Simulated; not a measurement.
An input:

```yaml
crystal:
  lattice:
    - [0.0, 2.5578048788, 2.5578048788]
    - [2.5578048788, 0.0, 2.5578048788]
    - [2.5578048788, 2.5578048788, 0.0]
  atoms:
    - { symbol: "Y", position: [0.0, 0.0, 0.0] }
hamiltonian:
  xc: blyp
  pseudopotentials:
    kind: paw
    paw:
      "Y": "pseudopotentials/Y.paw"
basis:
  ecutwfc: 420
  fft_grid_basis: typed
kpoints:
  mp_grid: { grid: [17, 17, 17], shift: [0, 0, 0] }
magnetization:
  spin_polarized: false
scf:
  occupations: { method: fermi_dirac, width: 0.1 }
```

Terminal output

```
Engine: dft, x86_64-unknown-linux-gnu
Pseudopotentials: kind: paw
Pseudopotential: Y, paw, valence charge 11, recommended cutoff 420 eV (normal) 
Functional definition: BLYP
  parameter beta = 0.0042
  parameter a = 0.04918
  parameter b = 0.132
  parameter c = 0.2533
  parameter d = 0.349
  exchange = b88_x(beta = beta)
  correlation = lyp_c(a = a, b = b, c = c, d = d)
Crystal: 1 atoms, lattice volume = 33.468 Å³
Basis set: ecut = 420 eV, 645 PW (Γ), exchange–correlation on 50×50×50 points (8 copies of the dense FFT grid, shifted against one another)
Bands: 10, of which v1, the nominal top of the filled ones, is band 6 counted from 1 (5 counted from 0)
Symmetry: 48 space group operations
Space group: Fm-3m (ITA 225), of the structure as read, at distance tolerance 3.2e-5 Å
k-points: 165 of 4913
Non-local potential: Y, projectors of the file, l = 0: 3, l = 1: 2, l = 2: 2, l = 3: 1
PAW form: soft (Blöchl's): semilocal exchange-correlation on the pseudo side does not see the compensation charge
PAW frozen core: Y, regenerated for the run's functional, and the local potential with it (the file was generated under x = pbe(κ = 0.804, μ = 0.2195149727645171), c = pbe(β = 0.06672455060314922))
PAW one-centre angular grid: Y, 590 points (default); XC on 64 Gauss nodes
Initial density: superposition of atomic densities (neutral atoms: chi_scale 0, normalization atom), corrected by the library's trained network
Initial wavefunctions: pseudopotential atomic-orbital guess
Functional: x = b88, c = lyp
SCF iter   1: F=—  HF=-3861.185370 eV  |F-HF|=—  |Δ(HF+E_count)|=         —  Δρ=4.83e-3  dr2=1.13e-2  ethr=1.77e-3  ⟨swp⟩=5.0  Hψ=9374  notcnv=0
SCF iter   2: F=—  HF=-3861.183799 eV  |F-HF|=—  |Δ(HF+E_count)|=   1.57e-3  Δρ=3.11e-3  dr2=5.18e-3  ethr=1.03e-4  ⟨swp⟩=1.0  Hψ=2970  notcnv=0
SCF iter   3: F=—  HF=-3861.183008 eV  |F-HF|=—  |Δ(HF+E_count)|=   7.92e-4  Δρ=4.98e-4  dr2=5.90e-5  ethr=4.71e-5  ⟨swp⟩=2.6  Hψ=2556  notcnv=0
SCF iter   4: F=—  HF=-3861.183023 eV  |F-HF|=—  |Δ(HF+E_count)|=   1.49e-5  Δρ=2.60e-4  dr2=2.06e-5  ethr=5.36e-7  ⟨swp⟩=2.0  Hψ=2582  notcnv=0
SCF iter   5: F=—  HF=-3861.183013 eV  |F-HF|=—  |Δ(HF+E_count)|=   9.21e-6  Δρ=6.29e-5  dr2=1.09e-6  ethr=1.88e-7  ⟨swp⟩=2.4  Hψ=2518  notcnv=0
SCF iter   6: F=-3861.183013 eV  HF=-3861.183013 eV  |F-HF|=6.24e-9  |Δ(HF+E_count)|=   4.78e-7  Δρ=5.97e-6  dr2=9.82e-9  ethr=9.09e-10  ⟨swp⟩=1.1  Hψ=4889  notcnv=0
SCF 1 converged in 6 iterations: F = -3861.183013 eV  dr2 = 9.82e-9
SCF converged after 6 iterations
Free energy (F): -3861.183013 eV
Harris-Foulkes:  -3861.183013 eV  (|F-HF|=6.24e-9)
Internal energy: -3861.127295 eV  (E = F + TS)
E sigma→0 (E₀):  -3861.155154 eV
Entropy (-TS):   -0.055718 eV (-55.718 meV/atom)
Fermi energy:    9.662235 eV
--- Per-component energies (eV) ---
  E_band       = -119.723026
  E_kinetic    = 304.866740
  E_local      = -623.450112  (includes V_loc(G=0)·N_el)
  E_nonlocal   = 50.731545
  E_hartree    = 198.394115
  E_xc         = -170.307010
  E_vxc        = -194.927972  (∫ρ·V_xc dr)
  E_paw        = -2840.646916  (= ΣΔE_a)
  E_vpaw       = -53.729061  (= ΣTr[D̂ρ^β])
  E_aug_tail   = 0.000003  (compensation charges beyond the density's cutoff)
  E_ewald      = -780.793237
  E_core_change = 0.077577  (= ΣΔE_core)
  E_smearing   = -0.055718  (= −TS)
  E_closure    = 0.000000  (closes the sum)
  Σ components = -3861.183013   (vs F -3861.183013, Δ=0.00e0)
```

Time and hardware: the run behind this took 1 s on 2 threads of Intel Xeon Platinum 8488C (Sapphire Rapids). The host was shared, and the program was a development build.
